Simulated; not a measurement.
A crystal relaxed with r2SCAN has space group Cm (No. 8) and a = 13.317 Å, b = 3.989 Å, c = 7.141 Å, β = 122.2°.

| atom | site | x | y | z |
| --- | --- | --- | --- | --- |
| In | 2a | 0.9950 | 0.0000 | 0.6440 |
| Xx | 2a | 0.2862 | 0.0000 | 0.6277 |
| N | 2a | 0.7911 | 0.0000 | 0.4439 |
| N | 2a | 0.0555 | 0.0000 | 0.4186 |
| Xx | 2a | 0.0266 | 0.5000 | 0.2126 |
| Xx | 2a | 0.7509 | 0.0000 | 0.0709 |
| N | 2a | 0.3195 | 0.0000 | 0.9954 |
| N | 2a | 0.0252 | 0.5000 | 0.8369 |

The r2SCAN gap is indirect, 1.01 eV (L₂ to Γ), below the direct gap of 1.43 eV at Γ. The HSE06 gap is indirect, 1.68 eV (L₂ to Γ), below the direct gap of 2.06 eV at Γ. The PBE gap is indirect, 0.74 eV (L₂ to Γ), below the direct gap of 1.15 eV at Γ. Meshes: r2SCAN 8×8×4, HSE06 4×4×4, PBE 8×8×4.

Problem. Which element is Xx?
A. Sc
B. La
C. Lu
D. Y

Solution. B. Xx is La: an ordered 8-atom cell of La3InN4 on the wurtzite lattice (Cm) (it has left that coordination). Around In lie 4 N at 2.15–2.33 Å; around La lie 5 N at 2.41–2.70 Å; around N lie 1 In at 2.30 Å and 3 La at 2.41–2.42 Å; around N lie 1 In at 2.15 Å and 3 La at 2.38–2.60 Å; around La lie 4 N at 2.33–2.67 Å; around La lie 4 N at 2.37–2.54 Å; around N lie 4 La at 2.33–2.42 Å; around N lie 2 In at 2.33 Å and 3 La at 2.54–2.70 Å.

Values at 0 K without nuclear motion; spin polarisation is off, and the phase may be a hypothetical one.

The runs are scalar-relativistic, without spin-orbit coupling.

Cost: 6 timed runs behind this (inputs of 8 atoms) took 28 s to 6.3 min of wall time each (median 2.5 min), on 4 threads of Arm Neoverse V1. For example: PBE band structure, 28 s; r2SCAN single point, 48 s; r2SCAN relaxation, 2.5 min; PBE relaxation, 2.5 min; HSE06 single point, 6.3 min. Each time covers all that its run computed. The hosts were shared with other jobs. The program was a development build.
